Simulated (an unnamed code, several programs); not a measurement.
An ordered 8-atom cell of Mg₃HgSe₄ on the zincblende lattice (I-42m), relaxed with r2SCAN in the unnamed code (plane waves, PAW): it is tetragonal, I-42m (No. 121); conventional cell a = 6.002 Å, c = 12.004 Å, 27.03 Å³ an atom. Mg has 4 Se at 2.57 Å; Se has 3 Mg at 2.57 Å and 1 Hg at 2.68 Å; Hg has 4 Se at 2.68 Å. The cell was then scaled with its shape and fractional coordinates held, which makes it stiffer than a relaxed compression. (Calculated; spin-unpolarised; the phase may be known or hypothetical.)

```
V (Å³/atom)  E (meV/atom)
     25.409         16.79
     27.031          0.00
     27.842          3.59
     28.653         13.63
```

Problem. Pass a cubic E = c₀ + c₁u + c₂u² + c₃u³, with u = V − 27.234 Å³, through these points.

Solution. c₀ = 0.23, c₁ = +2.278, c₂ = 5.562, c₃ = -0.3609 (meV and Å³).

Problem. Where is the minimum, and what bulk modulus follows?

Solution. dE/du = 0 at u = -0.201, so V₀ = 27.03 Å³. B = V₀ d²E/dV² = 27.03 × (2c₂ + 6c₃u) = 27.03 × 11.558 = 312 meV/Å³, and 1 meV/Å³ is 0.16022 GPa: 50 GPa. A third-order Birch-Murnaghan fit to all five points gives 27.03 Å³ and 50 GPa.

Problem. Predict the energy and the pressure at the withheld volume, 26.220 Å³.

Solution. With u = -1.014: E ≈ 4.02 meV and P = −dE/dV ≈ +1.62 GPa. The run gives 3.97 meV and, from its stress, +1.61 GPa.

Cost: 5 of the runs behind this (r2SCAN single point; inputs of 8 atoms) took 65 to 77 s of wall time each (median 73 s), on 2 threads of Arm Neoverse N1. Launch command: `dft run input.yaml --threads 2 --pin off --max-ram 3686MiB --backend cpu --events-out ev --progress --plain --runs-dir out`. The hosts were shared, and the unnamed code was a development build.
